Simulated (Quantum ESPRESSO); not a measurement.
HgS, 2 atoms in the cell. Symmetry: P-6m2, No. 187, hexagonal system. The conventional cell has a = 3.842 Å, b = 3.842 Å, c = 3.492 Å, α = 90.00°, β = 90.00°, γ = 120.00°. Hg (site symmetry -6m2) has 6 S at 2.82 Å as nearest neighbours. S (site symmetry -6m2) has 6 Hg at 2.82 Å as nearest neighbours. The cell was built by a generator and needn't be a form met in nature.

```yaml
Program: Quantum ESPRESSO 7.5
Task: single point
Functional: PBE
Potentials_or_basis: SG15 PBE 1.2
Cutoff: 898 eV
Density_cutoff: 3592 eV
k_mesh: 4 × 4 × 4
Occupations: fermi-dirac, width 0.05 eV
Spin: no spin polarisation
Mixing_beta: 0.5
Most_SCF_iterations: 120
SCF_threshold: 4e-10 Ry
```

Potentials or basis: SG15 PBE 1.2.

Launch:

```sh
$ OMP_NUM_THREADS=1 mpirun -n 2 pw.x -nk 2 -in pw.in > pw.out
```

Hardware: 2 MPI ranks on Arm Neoverse V2, with other jobs on the host.

Task: How long does it take, and how much memory?

Result: Wall time 13 s on 2 MPI ranks on Arm Neoverse V2, with other jobs on the host, peak memory 0.14 GiB a rank. Counts: scf iterations 9, k pools 2, bands 20, k points 30, g dense 21857.
